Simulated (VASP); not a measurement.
# Settings for AlCo: density of states

AlCo, Pm-3m (no. 221), 2 atoms in the cell. LDA, DFT+U; PAW potentials Co, Al (LDA set). VASP 6.6.1.

Wanted: density of states by 0.5 eV bins within 8 %; centre of the states within 12 eV below the valence top within 0.03 eV; states at the Fermi level within 8 %.

What the run is for: density of states.

Caution: the series after EDIFF ran at its loose choice, so their scatter is partly unfinished convergence.

Centre of the states within 12 eV below the valence top: counted from the Fermi level.

POSCAR:
```
AlCo
1.0
    2.8194032100      0.0000000000      0.0000000000
    0.0000000000      2.8194032100      0.0000000000
    0.0000000000      0.0000000000      2.8194032100
Co Al
1 1
Direct
    0.5000000000      0.5000000000      0.5000000000
    0.0000000000      0.0000000000      0.0000000000
```

The series start from Plane-wave cutoff (eV): 310; k-point mesh: 13 × 13 × 13; Energy points (NEDOS): 2001; Occupations for the DOS: ISMEAR=-5; Electronic threshold (eV): 1e-6; Precision mode (PREC): Accurate. Each series keeps the choices made before it, and each single choice may use up half of a tolerance. Times cover all steps of a run.

## Plane-wave cutoff (eV)

| Plane-wave cutoff (eV) | Density of states by 0.5 eV bins, largest deviation against the largest value | Centre of the states within 12 eV below the valence top (eV) | States at the Fermi level (states/eV/atom) | Time (s) |
|---|---|---|---|---|
| 220 | 2 % | -3.046 | 0.4105 | 18 |
| 270 | 1.6 % | -3.029 | 0.4216 | 27 |
| 310 | 1.9 % | -3.025 | 0.4216 | 30 |
| 350 | 2.6 % | -3.029 | 0.4201 | 57 |
| 430 | 1.5 % | -3.030 | 0.4186 | 71 |
| 540 (reference) | 0 % | -3.030 | 0.4184 | 91 |

Chosen: 270, the loosest value from which every tighter one stays within half of the tolerance.

## k-point mesh

| k-point mesh | Density of states by 0.5 eV bins, largest deviation against the largest value | Centre of the states within 12 eV below the valence top (eV) | States at the Fermi level (states/eV/atom) | Time (s) |
|---|---|---|---|---|
| 5 × 5 × 5 | 15 % | -3.104 | 0.5294 | 15 |
| 7 × 7 × 7 | 6.5 % | -3.041 | 0.4348 | 18 |
| 8 × 8 × 8 | 4.5 % | -3.051 | 0.4648 | 23 |
| 11 × 11 × 11 | 2.2 % | -3.035 | 0.4127 | 25 |
| 13 × 13 × 13 | 1.9 % | -3.029 | 0.4216 | 27 |
| 15 × 15 × 15 | 0.9 % | -3.021 | 0.4125 | 34 |
| 19 × 19 × 19 | 0.55 % | -3.018 | 0.3996 | 48 |
| 23 × 23 × 23 | 0.51 % | -3.015 | 0.4085 | 69 |
| 28 × 28 × 28 (reference) | 0 % | -3.017 | 0.4068 | 113 |

Chosen: 13 × 13 × 13.

## Energy points (NEDOS)

| Energy points (NEDOS) | Density of states by 0.5 eV bins, largest deviation against the largest value | Centre of the states within 12 eV below the valence top (eV) | States at the Fermi level (states/eV/atom) | Time (s) |
|---|---|---|---|---|
| 301 | 3.6 % | -3.028 | 0.4186 | 28 |
| 501 | 1.6 % | -3.028 | 0.4292 | 26 |
| 1001 | 3.1 % | -3.030 | 0.4242 | 28 |
| 2001 | 0.83 % | -3.029 | 0.4216 | 27 |
| 4001 (reference) | 0 % | -3.028 | 0.4203 | 26 |

Chosen: 301.

## Occupations for the DOS

| Occupations for the DOS | Density of states by 0.5 eV bins, largest deviation against the largest value | Centre of the states within 12 eV below the valence top (eV) | States at the Fermi level (states/eV/atom) | Time (s) |
|---|---|---|---|---|
| ISMEAR=-5 | 0 % | -3.028 | 0.4186 | 28 |
| ISMEAR=-4 | 0 % | -3.028 | 0.4186 | 27 |
| ISMEAR=0 SIGMA=0.05 | 5 % | -3.001 | 0.4298 | 27 |
| ISMEAR=0 SIGMA=0.1 | 5.3 % | -3.001 | 0.4314 | 26 |
| ISMEAR=-15 SIGMA=0.025 | 0.11 % | -3.029 | 0.4181 | 29 |
| ISMEAR=1 SIGMA=0.1 | 5 % | -3.001 | 0.4394 | 24 |

Chosen: ISMEAR=-5; no other choice that stays within half of the tolerance saves 30 % of the time.

## Electronic threshold (eV)

| Electronic threshold (eV) | Density of states by 0.5 eV bins, largest deviation against the largest value | Centre of the states within 12 eV below the valence top (eV) | States at the Fermi level (states/eV/atom) | Time (s) |
|---|---|---|---|---|
| 0.001 | 1 % | -3.009 | 0.4183 | 24 |
| 0.0001 | 0.44 % | -3.027 | 0.4186 | 27 |
| 1e-5 | 0.019 % | -3.028 | 0.4186 | 27 |
| 1e-6 (reference) | 0 % | -3.028 | 0.4186 | 28 |

Chosen: 0.0001.

## Precision mode (PREC)

| Precision mode (PREC) | Density of states by 0.5 eV bins, largest deviation against the largest value | Centre of the states within 12 eV below the valence top (eV) | States at the Fermi level (states/eV/atom) | Time (s) |
|---|---|---|---|---|
| Normal | 0.11 % | -3.027 | 0.4186 | 19 |
| Accurate (reference) | 0 % | -3.027 | 0.4186 | 27 |

Chosen: Normal.

## All choices together

| Input | Density of states by 0.5 eV bins, largest deviation against the largest value | Centre of the states within 12 eV below the valence top (eV) | States at the Fermi level (states/eV/atom) | Time (s) |
|---|---|---|---|---|
| the program's defaults in the DOS step but for cutoff and precision (naive) | 36 % | -2.925 | 0.5839 | 18 |
| chosen settings | 5.1 % | -3.027 | 0.4186 | 19 |
| reference settings throughout | 0 % | -3.019 | 0.4028 | 356 |

The tolerance is met.

## The input

INCAR.step1:
```
SYSTEM = AlCo
  ALGO = Normal
  EDIFF = 1E-4
  ENCUT = 270
  GGA = CA
  GGA_COMPAT = .False.
  ISMEAR = 1
  ISPIN = 2
  LASPH = .True.
  LCHARG = .True.
  LDAU = .True.
  LDAUJ = 0 0
  LDAUL = 2 -1
  LDAUTYPE = 2
  LDAUU = 5 0
  LMAXMIX = 4
  LORBIT = 11
  LREAL = .False.
  LWAVE = .False.
  MAGMOM = 2 0
  NBANDS = 28
  NELM = 200
  PREC = Normal
  SIGMA = 0.1
```

INCAR.step2, as INCAR.step1 but for:
```
- ISMEAR = 1
- LCHARG = .True.
- SIGMA = 0.1
+ EMAX = 18.1363
+ EMIN = -6.8637
+ ICHARG = 11
+ ISMEAR = -5
+ LCHARG = .False.
+ NEDOS = 301
```

KPOINTS.step1:
```
k-points
0
Gamma
  11 11 11
```

KPOINTS.step2:
```
Automatic mesh
0
Gamma
  13 13 13
  0 0 0
```

Commands (each step's output is kept before the next begins):
```
cat potpaw_LDA.64/Co/POTCAR potpaw_LDA.64/Al/POTCAR > POTCAR
cp INCAR.step1 INCAR
cp KPOINTS.step1 KPOINTS
mpirun -np 1 vasp_std > vasp.out
cp INCAR.step2 INCAR
cp KPOINTS.step2 KPOINTS
mpirun -np 1 vasp_std > vasp.out
```

The chosen input took VASP 6.6.1 19 s on 1 core (Intel Xeon 6975P-C (Granite Rapids)), a shared host.

## An input that fails: tetrahedra on too few k points

VASP's message: IBZKPT: tetrahedron method fails for NKPT<4. NKPT = 1.

k mesh: 13 × 13 × 13 becomes 1 × 1 × 1.

Changes against the starting input:
```
(step 2)
- NELM = 200
+ NELM = 62
```
